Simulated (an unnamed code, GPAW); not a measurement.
# CsH with PBE in single-zeta orbitals from a Python script

These are simulated results from GPAW 26.7.0, not measurements. The cell was built from a prototype and was relaxed with r2SCAN in plane waves (unnamed code). Not every such cell is a known phase. All runs are without spin polarisation.

Space group Fm-3m (No. 225), cubic; a = 6.379 Å in the conventional setting, 32.44 Å³ an atom. Cs has 6 H at 3.19 Å; H has 6 Cs at 3.19 Å.

The basis is minimal: single zeta, one radial function for each shell that the log's basis lists. It describes the filled bands fairly and the empty ones poorly.

Input script:

```python
import json
from ase import Atoms
from gpaw import GPAW, PW, FermiDirac

atoms = Atoms(['Cs', 'H'],
              cell=[[0.0, 3.18926656, 3.18926656], [3.18926656, 0.0, 3.18926656], [3.18926656, 3.18926656, 0.0]],
              scaled_positions=[[0.0, 0.0, 0.0], [0.5, 0.5, 0.5]],
              pbc=True)
calc = GPAW(mode='lcao', basis='sz(dzp)', h=0.2, xc='PBE', kpts={'size': (4, 4, 4), 'gamma': True},
            occupations=FermiDirac(0.02), maxiter=100, legacy_gpaw=True, txt='gpaw.txt')
atoms.calc = calc
res = {'energy': atoms.get_potential_energy(force_consistent=True)}
res['electrons'] = calc.get_number_of_electrons()
res['k'] = calc.get_ibz_k_points().tolist()
res['levels'] = [calc.get_eigenvalues(kpt=i).tolist() for i in range(len(res['k']))]
points = [[0.0, 0.0, 0.0], [0.5, 0.0, 0.5], [0.625, 0.25, 0.625], [0.375, 0.375, 0.75], [0.5, 0.5, 0.5], [0.5, 0.25, 0.75], [0.0, 0.0, 0.5]]
bands = calc.fixed_density(kpts=points, symmetry='off', txt='bands.txt')
res['points'] = [bands.get_eigenvalues(kpt=i).tolist() for i in range(len(points))]
json.dump(res, open('results.json', 'w'))
print('free energy (eV):', round(res['energy'], 5))
```

Command: `python run.py`.

The log gpaw.txt, trimmed of paths, versions and times, then the last line on the terminal. An iter line gives the energy in eV and the logarithms of the changes of orbitals (plane waves alone) and density (c: converged):

```
___ ___ ___ _ _ _
 |   |   |_  | | | |

 | | | | | . | | | |

 |__ |  _|___|_____|  26.7.0
 |___|_|

Input parameters:
  basis: sz(dzp)
  h: 0.2
  kpts: {gamma: True,
         size: (4, 4, 4)}
  maxiter: 100
  mode: lcao
  occupations: {fixmagmom: False,
                name: fermi-dirac,
                width: 0.02}
  xc: PBE

System changes: positions, numbers, cell, pbc, initial_charges, initial_magmoms

Initialize ...

species:
  Cs:
    name:    Caesium
    Z:       55.0
    valence: 9
    core:    46
    charge:  0.0  # [|e|]
    compensation charges:
      type: gauss
      rc: 0.33  # [Å]
      lmax: 2
    cutoffs:
      filter: 2.06  # [Å]
      core: 2.51  # [Å]
    projectors
    | kind |    occ | energy [eV] | rcut [Å] |

    |------|--------|-------------|----------|

    |   5s |  2.000 |     -26.706 |    1.164 |

    |   6s |  1.000 |      -2.085 |    1.164 |

    |   5p |  6.000 |     -13.523 |    1.058 |

    |    p |        |      13.688 |    1.058 |

    |    d |        |       0.000 |    1.058 |

    LCAO basis set for Cs:
      Name: sz(dzp)
      Number of radial functions: 5
      Number of spherical harmonics: 13
        l=0, rc=5.2188 Bohr: 5s-sz confined orbital
        l=0, rc=14.1406 Bohr: 6s-sz confined orbital
        l=1, rc=6.3281 Bohr: 5p-sz confined orbital
        l=1, rc=16.0000 Bohr: 6p-sz confined orbital
        l=2, rc=16.0000 Bohr: 5d-sz confined orbital
      Number of RI-basis functions 0

  H:
    name:    Hydrogen
    Z:       1.0
    valence: 1
    core:    0
    charge:  0.0  # [|e|]
    compensation charges:
      type: gauss
      rc: 0.15  # [Å]
      lmax: 2
    cutoffs:
      filter: 0.85  # [Å]
      core: 0.53  # [Å]
    projectors
    | kind |    occ | energy [eV] | rcut [Å] |

    |------|--------|-------------|----------|

    |   1s |  1.000 |      -6.494 |    0.476 |

    |    s |        |      20.717 |    0.476 |

    |    p |        |       0.000 |    0.476 |

    LCAO basis set for H:
      Name: sz(dzp)
      Number of radial functions: 1
      Number of spherical harmonics: 1
        l=0, rc=6.4219 Bohr: 1s-sz confined orbital
      Number of RI-basis functions 0

Reference energy: -211812.566648  # eV

Spin-paired calculation

Convergence criteria:
 Maximum [total energy] change in last 3 cyles: 0.0005 eV / valence electron
 Maximum integral of absolute [dens]ity change: 0.0001 electrons / valence electron
 Maximum integral of absolute [eigenst]ate change: 4e-08 eV^2 / valence electron
 Maximum number of scf [iter]ations: 100
 (Square brackets indicate name in SCF output, whereas a 'c' in
 the SCF output indicates the quantity has converged.)

Symmetries present (total): 48

  ( 1  0  0)  ( 1  0  0)  ( 1  0  0)  ( 1  0  0)  ( 1  0 -1)  ( 1  0 -1)
  ( 1  0 -1)  ( 1 -1  0)  ( 0  1  0)  ( 0  0  1)  ( 1  0  0)  ( 1 -1  0)
  ( 1 -1  0)  ( 1  0 -1)  ( 0  0  1)  ( 0  1  0)  ( 1 -1  0)  ( 1  0  0)

  ( 1  0 -1)  ( 1  0 -1)  ( 1 -1  0)  ( 1 -1  0)  ( 1 -1  0)  ( 1 -1  0)
  ( 0  1 -1)  ( 0  0 -1)  ( 1  0  0)  ( 1  0 -1)  ( 0 -1  1)  ( 0 -1  0)
  ( 0  0 -1)  ( 0  1 -1)  ( 1  0 -1)  ( 1  0  0)  ( 0 -1  0)  ( 0 -1  1)

  ( 0  1  0)  ( 0  1  0)  ( 0  1  0)  ( 0  1  0)  ( 0  1 -1)  ( 0  1 -1)
  ( 1  0  0)  ( 0  1 -1)  ( 0  0  1)  (-1  1  0)  ( 1  0 -1)  ( 0  1  0)
  ( 0  0  1)  (-1  1  0)  ( 1  0  0)  ( 0  1 -1)  ( 0  0 -1)  (-1  1  0)

  ( 0  1 -1)  ( 0  1 -1)  ( 0  0  1)  ( 0  0  1)  ( 0  0  1)  ( 0  0  1)
  ( 0  0 -1)  (-1  1  0)  ( 1  0  0)  ( 0  1  0)  ( 0 -1  1)  (-1  0  1)
  ( 1  0 -1)  ( 0  1  0)  ( 0  1  0)  ( 1  0  0)  (-1  0  1)  ( 0 -1  1)

  ( 0  0 -1)  ( 0  0 -1)  ( 0  0 -1)  ( 0  0 -1)  ( 0 -1  1)  ( 0 -1  1)
  ( 1  0 -1)  ( 0  1 -1)  ( 0 -1  0)  (-1  0  0)  ( 1 -1  0)  ( 0  0  1)
  ( 0  1 -1)  ( 1  0 -1)  (-1  0  0)  ( 0 -1  0)  ( 0 -1  0)  (-1  0  1)

  ( 0 -1  1)  ( 0 -1  1)  ( 0 -1  0)  ( 0 -1  0)  ( 0 -1  0)  ( 0 -1  0)
  ( 0 -1  0)  (-1  0  1)  ( 1 -1  0)  ( 0  0 -1)  ( 0 -1  1)  (-1  0  0)
  ( 1 -1  0)  ( 0  0  1)  ( 0 -1  1)  (-1  0  0)  ( 1 -1  0)  ( 0  0 -1)

  (-1  1  0)  (-1  1  0)  (-1  1  0)  (-1  1  0)  (-1  0  1)  (-1  0  1)
  ( 0  1  0)  ( 0  1 -1)  (-1  0  1)  (-1  0  0)  ( 0  0  1)  ( 0 -1  1)
  ( 0  1 -1)  ( 0  1  0)  (-1  0  0)  (-1  0  1)  ( 0 -1  1)  ( 0  0  1)

  (-1  0  1)  (-1  0  1)  (-1  0  0)  (-1  0  0)  (-1  0  0)  (-1  0  0)
  (-1  1  0)  (-1  0  0)  ( 0  0 -1)  ( 0 -1  0)  (-1  1  0)  (-1  0  1)
  (-1  0  0)  (-1  1  0)  ( 0 -1  0)  ( 0  0 -1)  (-1  0  1)  (-1  1  0)

64 k-points: 4 x 4 x 4 Monkhorst-Pack grid + [1/8,1/8,1/8]
8 k-points in the irreducible part of the Brillouin zone
       k-points in crystal coordinates                weights
   0:     0.00000000    0.00000000    0.00000000          1/64
   1:     0.25000000    0.25000000    0.00000000          6/64
   2:     0.25000000    0.25000000    0.25000000          8/64
   3:     0.50000000    0.25000000   -0.25000000          6/64
   4:     0.50000000    0.25000000    0.25000000         12/64
   5:     0.50000000    0.50000000    0.00000000          3/64
   6:     0.50000000    0.50000000    0.25000000         24/64
   7:     0.50000000    0.50000000    0.50000000          4/64

Wave functions: LCAO
  Diagonalizer: Serial LAPACK
  Atomic Correction: dense with blas
  Data-type: complex

Occupation numbers: Fermi-Dirac:
  width: 0.0200  # eV

Eigensolver
   LCAO using direct dense diagonalizer

Densities:
  Coarse grid: 20*20*20 grid
  Fine grid: 40*40*40 grid
  Total Charge: 0.000000

Density mixing:
  Method: separate
  Backend: msr1
  Linear mixing parameter: 0.05
  old densities: 10
  Width of damping distribution: 1.1
  Damping of long wavelength oscillations: 20

Hamiltonian:
  XC and Coulomb potentials evaluated on a 40*40*40 grid
  Using the PBE Exchange-Correlation functional
  Interpolation: tri-quintic (5. degree polynomial)
  Poisson solver: FastPoissonSolver using
    Stencil: 12*3+1=37 point O(h^6) finite-difference Laplacian
    FFT axes: [np.int64(0), np.int64(1), np.int64(2)]
    FST axes: []

XC parameters: PBE with 2 nearest neighbor stencil

Total number of cores used: 1

Number of atoms: 2
Number of atomic orbitals: 14
Number of bands in calculation: 6
Number of valence electrons: 10
Bands to converge: occupied
Positions:
   0 Cs     0.000000    0.000000    0.000000    ( 0.0000,  0.0000,  0.0000)
   1 H      3.189267    3.189267    3.189267    ( 0.0000,  0.0000,  0.0000)

Unit cell:
           periodic     x           y           z      points  spacing
  1. axis:    yes    0.000000    3.189267    3.189267    20     0.1841
  2. axis:    yes    3.189267    0.000000    3.189267    20     0.1841
  3. axis:    yes    3.189267    3.189267    0.000000    20     0.1841

  Lengths:   4.510304   4.510304   4.510304
  Angles:   60.000000  60.000000  60.000000

Effective grid spacing dv^(1/3) = 0.2009

iter:   1    -5.247745        c
iter:   2    -5.080747        c -0.90
iter:   3    -4.255391        c -0.93
iter:   4    -4.257401        c -1.74
iter:   5    -4.261271        c -1.93
iter:   6    -4.261234c       c -3.07
iter:   7    -4.261233c       c -3.40
iter:   8    -4.261233c       c -4.26c

Converged after 8 iterations.

Energy contributions relative to reference atoms: (reference = -211812.566648)

Kinetic:         -4.482260
Potential:       +4.852865
External:        +0.000000
XC:              -4.655988
Entropy (-ST):   -0.000000
Local:           +0.024150
SIC:             +0.000000
--------------------------
Free energy:     -4.261233
Extrapolated:    -4.261233

Showing only first 2 kpts
 Kpt  Band  Eigenvalues  Occupancy
  0     3     -5.17802    2.00000
  0     4      1.13494    2.00000
  0     5      8.01842    0.00000

  1     3     -5.30152    2.00000
  1     4      1.85710    2.00000
  1     5      6.76982    0.00000

Fermi level: 3.49839

Gap: 2.287 eV
Transition (v -> c):
  (s=0, k=7, n=4, [0.50, 0.50, 0.50]) -> (s=0, k=7, n=5, [0.50, 0.50, 0.50])
No difference between direct/indirect transitions

free energy (eV): -4.26123
```

The gap in the log is over the mesh alone; results.json adds the listed points. PBE in single-zeta orbitals gives a gap of 2.29 eV. On the same cell, plane-wave PBE (unnamed code, 8×8×8 k points and the special points) gives a gap of 2.33 eV and r2SCAN a gap of 2.68 eV; on shared hosts these took about 1.8 and 5.1 core-seconds on the 2-atom cell. Spin-orbit coupling, left out in all these runs, can cut or reorder the gap by tenths of an eV, up to about 1 eV with Pb or Bi.

The runs are scalar-relativistic, without spin-orbit coupling.
